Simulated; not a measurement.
Level of theory: DFT PBE, scalar-relativistic, plane waves, PAW. All cells share a 420 eV cutoff and Γ-centred k meshes spaced at most about 0.3 Å⁻¹ (2π included). No spin polarisation in the final relaxations.

Temperature and zero-point effects are left out.

Two forms of Al₂GaSb₃ were relaxed alike.

A.

```yaml
crystal:
  lattice:
    - [-2.19996, 2.19996, 9.32994]
    - [2.19996, -2.19996, 9.32994]
    - [2.19996, 2.19996, -9.32994]
  atoms:
    - { symbol: Al, position: [0.66647, 0.66647, 0.00000] }
    - { symbol: Al, position: [0.33353, 0.33353, 0.00000] }
    - { symbol: Ga, position: [0.00000, 0.00000, 0.00000] }
    - { symbol: Sb, position: [0.25000, 0.75000, 0.50000] }
    - { symbol: Sb, position: [0.91677, 0.41677, 0.50000] }
    - { symbol: Sb, position: [0.58323, 0.08323, 0.50000] }
```

B.

```yaml
crystal:
  lattice:
    - [4.38607, 0.00000, 0.00000]
    - [-2.19303, 3.79845, 0.00000]
    - [0.00000, 0.00000, 21.67328]
  atoms:
    - { symbol: Al, position: [0.66667, 0.33333, 0.16654] }
    - { symbol: Al, position: [0.66667, 0.33333, 0.83342] }
    - { symbol: Al, position: [0.33333, 0.66667, 0.33342] }
    - { symbol: Al, position: [0.33333, 0.66667, 0.66655] }
    - { symbol: Ga, position: [0.66667, 0.33333, 0.50036] }
    - { symbol: Ga, position: [0.33333, 0.66667, 0.00036] }
    - { symbol: Sb, position: [0.66667, 0.33333, 0.29143] }
    - { symbol: Sb, position: [0.66667, 0.33333, 0.62483] }
    - { symbol: Sb, position: [0.66667, 0.33333, 0.95832] }
    - { symbol: Sb, position: [0.33333, 0.66667, 0.12483] }
    - { symbol: Sb, position: [0.33333, 0.66667, 0.45832] }
    - { symbol: Sb, position: [0.33333, 0.66667, 0.79143] }
```

Task: Which would you expect to be lower, and how large is the difference?

Result: A is lower, by 8 meV/atom. A has Al and Ga ordered on zinc blende sites, space group I-4m2 (No. 119), 30.1 Å³/atom and a gap of 0.60 eV on its mesh; B has Al and Ga ordered on wurtzite sites, space group P6_3mc (No. 186), 30.1 Å³/atom and a gap of 0.32 eV. In A, around Al lie 4 Sb at 2.69–2.70 Å; around Ga lie 4 Sb at 2.69 Å; Sb on a site of symmetry -4m2 is surrounded by 4 Al at 2.70 Å; 1 more site not described. In B, Al on its first site has 4 Sb at 2.69–2.71 Å; around Ga lie 4 Sb at 2.69–2.70 Å; Sb on its first site has 4 Al at 2.69–2.71 Å; 3 more sites not described. Both come from invented guesses.

Spin–orbit coupling, which can matter for Sb, is left out. Kohn–Sham gaps at this level usually fall short of measured ones. The missing spin–orbit coupling can work the other way here. Cells relaxed within their symmetry can be saddle points.

Time and hardware: of two of the runs behind this (PBE cell relaxation; inputs of 6 to 12 atoms), the shorter needed 3.8 min of wall time and the longer 4 min, on one thread of Intel Xeon 6975P-C (Granite Rapids). Launch command: `dft run input.yaml --threads 1 --pin off --max-ram 2560MiB --backend cpu --events-out ev --progress --plain --runs-dir out`. The hosts were shared with other jobs. The program was a development build.
